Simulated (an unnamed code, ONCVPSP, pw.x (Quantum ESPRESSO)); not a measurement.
# Equation-of-state test of one ONCV potential (Ru (Z = 44))

ONCVPSP 4.0.1.1 (patched build) input, shortened (lines: element, Z, core and valence counts, functional; n l f; lmax; l rc ep ncon nbas qcut; lloc lpopt rc5 dvloc0; l nproj debl; icmod fcfact rcfact), PBE, scalar-relativistic:

```
  Ru 44.00    6    4        4      upf
    1    0    2.00
    2    0    2.00
    2    1    6.00
    3    0    2.00
    3    1    6.00
    3    2   10.00
    4    0    2.00
    4    1    6.00
    4    2    6.00
    5    0    2.00
    2
    0    1.40    0.00    4    7    9.90
    1    1.90    0.00    5    9    5.80
    2    1.70    0.00    4    9   10.50
    4    5    1.00    1.00
    0    2    1.70
    1    2    0.70
    2    2    1.70
    3    3.50    1.15
```

In the p channel the program set the typed energies aside and used -1.823, 0.250 Ha.

Crystal test: fcc Ru in pw.x 7.5, no spin, 15³ k-points, Fermi–Dirac smearing 0.01 Ry, cutoffs 90/360 Ry. The reference is all-electron LAPW (unnamed code) with the same functional, mesh and smearing; V0 and B0 come from Birch–Murnaghan fits to the pressures at five volumes. Errors are pseudo minus all-electron; Δ is the rms difference of the E(V) curves that follow from these fits, minima aligned, over ±6 % about the mean V0. Mesh and smearing are coarse, so the numbers serve the comparison and aren't converged zero-temperature values; the lattice is a test structure that the element need not adopt.

```
V (Å³/atom)  P all-electron (GPa)  P pseudo (GPa)
     13.123                 18.67           19.02
     13.469                  9.10            9.41
     13.814                  0.83            1.10
     14.159                 -6.32           -6.07
     14.505                -12.49          -12.26
```

All-electron: a0 = 3.812 Å (V0 = 13.85 Å³/atom), B0 = 303.1 GPa.

Pseudopotential: mean pressure error (GPa): +0.28; a0 (Å): 3.813; a0 error (%): +0.03; B0 error (%): -0.0; Δ (meV/atom): 0.8.

Problem. At the middle volume, how do free energy and pressure move when the wave cutoff is lowered (ecutrho kept at four times it)?

Solution.

```json
{"cutoff (Ry)": "40", "shift of F (meV/atom)": "+3403.1", "shift of P (GPa)": "-141.54"}
{"cutoff (Ry)": "54", "shift of F (meV/atom)": "+439.7", "shift of P (GPa)": "-28.75"}
{"cutoff (Ry)": "72", "shift of F (meV/atom)": "+18.1", "shift of P (GPa)": "-2.00"}
```

The run at the middle volume (120 k-points, 6 iterations) took about 33 s on one core of a shared host (Neoverse-N1, 64 threads, 124 GiB, load 60).
